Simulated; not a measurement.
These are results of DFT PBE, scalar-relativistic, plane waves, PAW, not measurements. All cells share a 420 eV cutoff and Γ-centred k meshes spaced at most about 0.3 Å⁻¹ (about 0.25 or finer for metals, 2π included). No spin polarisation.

All energies are static (0 K, no zero-point motion).

Compare these two cells of In2Ge, each relaxed at this level.

A.

Space group P6/mmm (No. 191). a = 5.282 Å, b = 5.282 Å, c = 3.098 Å, α = 90.00°, β = 90.00°, γ = 120.00°
| atom | site | symmetry | x | y | z |
| --- | --- | --- | --- | --- | --- |
| In | 2d | -6m2 | 0.3333 | 0.6667 | 0.5000 |
| Ge | 1a | 6/mmm | 0.0000 | 0.0000 | 0.0000 |

B.

Space group I4/mmm (No. 139). a = 3.820 Å, b = 3.820 Å, c = 10.102 Å, α = 90.00°, β = 90.00°, γ = 90.00°
```tsv
atom	site	symmetry	x	y	z
In	4e	4mm	0.5000	0.5000	0.1584
Ge	2a	4/mmm	0.0000	0.0000	0.0000
```

Question: Which would you expect to be lower, and how large is the difference?

Answer: B is lower, by 59 meV/atom. A has space group P6/mmm (No. 191), 25.0 Å³/atom and no gap on its mesh; B has the MoSi2 (C11b) type, space group I4/mmm (No. 139), 24.6 Å³/atom and no gap. Counting Ge atoms around In (those within 1.25 times the shortest such distance or 1.15 times the sum of covalent radii, 1.27 where that leaves under three; a plus sign parts nearer from farther groups; the shortest distance is added where it exceeds 1.18 times the sum of covalent radii), A has In 6 from 3.4 Å and B has In 4+1 from 3.1 Å. Even the lower one lies +0.15 eV/atom against the reference forms of the elements (uncorrected), so neither is stable at this level. In A, In has 5 In at 3.05–3.10 Å and 6 Ge at 3.42 Å; around Ge lie 2 Ge at 3.10 Å and 12 In at 3.42 Å. In B, In has 4 Ge at 3.14 Å, 5 In at 3.20–3.27 Å, 1 Ge at 3.45 Å and 4 In at 3.82 Å; Ge is surrounded by 8 In at 3.14 Å, 2 In at 3.45 Å and 4 Ge at 3.82 Å. Both come from invented guesses.

Cells relaxed within their symmetry can be saddle points.
